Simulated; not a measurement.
## Structure relaxation of BPd3

These are results of DFT PBE, scalar-relativistic, plane waves, PAW, not measurements. Cutoff 420 eV, Γ-centred k mesh, Gaussian smearing, no spin polarisation in the final step.

BPd3 was placed on the Li3N structure type (P6/mmm, No. 191), with B in place of N, Pd in place of Li, at a guessed volume.

```yaml
crystal:
  lattice:
    - [3.82543, 0.00000, 0.00000]
    - [-1.91271, 3.31292, 0.00000]
    - [0.00000, 0.00000, 4.03734]
  atoms:
    - { symbol: B, position: [0.00000, 0.00000, 0.00000] }
    - { symbol: Pd, position: [0.00000, 0.00000, 0.50000] }
    - { symbol: Pd, position: [0.33333, 0.66667, 0.00000] }
    - { symbol: Pd, position: [0.66667, 0.33333, 0.00000] }
```

Cell and atoms relax at zero pressure; the relaxation can't lower the symmetry of the start. After a coarse first stage the cell is made exact in the group found at 0.06 Å.

The zero of energy is the elements' standard structures at the same level; no fitted shifts are applied.

Question: Describe the relaxed structure.

Answer: It keeps P6/mmm (No. 191). The result has the Li3N structure. Conventional cell: a = 4.267 Å, c = 4.002 Å. Around B lie 2 Pd at 2.00 Å and 6 Pd at 2.46 Å; Pd on Wyckoff site b (1 atom of the primitive cell) has 2 B at 2.00 Å; Pd on Wyckoff site c (2 atoms of the primitive cell) has 3 B at 2.46 Å and 3 Pd at 2.46 Å.

```cif
data_structure
_symmetry_space_group_name_H-M 'P6/mmm'
_symmetry_Int_Tables_number 191
_cell_length_a 4.2665
_cell_length_b 4.2665
_cell_length_c 4.0024
_cell_angle_alpha 90.000
_cell_angle_beta 90.000
_cell_angle_gamma 120.000
_cell_volume 63.10
loop_
_atom_site_label
_atom_site_type_symbol
_atom_site_symmetry_multiplicity
_atom_site_Wyckoff_symbol
_atom_site_fract_x
_atom_site_fract_y
_atom_site_fract_z
_atom_site_occupancy
B1 B 1 a 0.00000 0.00000 0.00000 1
Pd1 Pd 1 b 0.00000 0.00000 0.50000 1
Pd2 Pd 2 c 0.33333 0.66667 0.00000 1
```

Question: What are its volume, energy, density and gap?

Answer: The volume per atom is 15.77 Å³, the density is 8.69 g/cm³ and the energy over the elements is 0.37 eV/atom. The gap on the 12×12×12 mesh is 0 eV (a metal).

The final run used a 12×12×12 mesh on its 4-atom cell and 0.10 eV smearing. The k mesh leaves about 4 meV/atom of noise in metals. A structure relaxed within its symmetry needn't be a true minimum.

Cost: 3 runs of about 1.5 core-minutes in all, on Arm Neoverse V2 (shared hosts).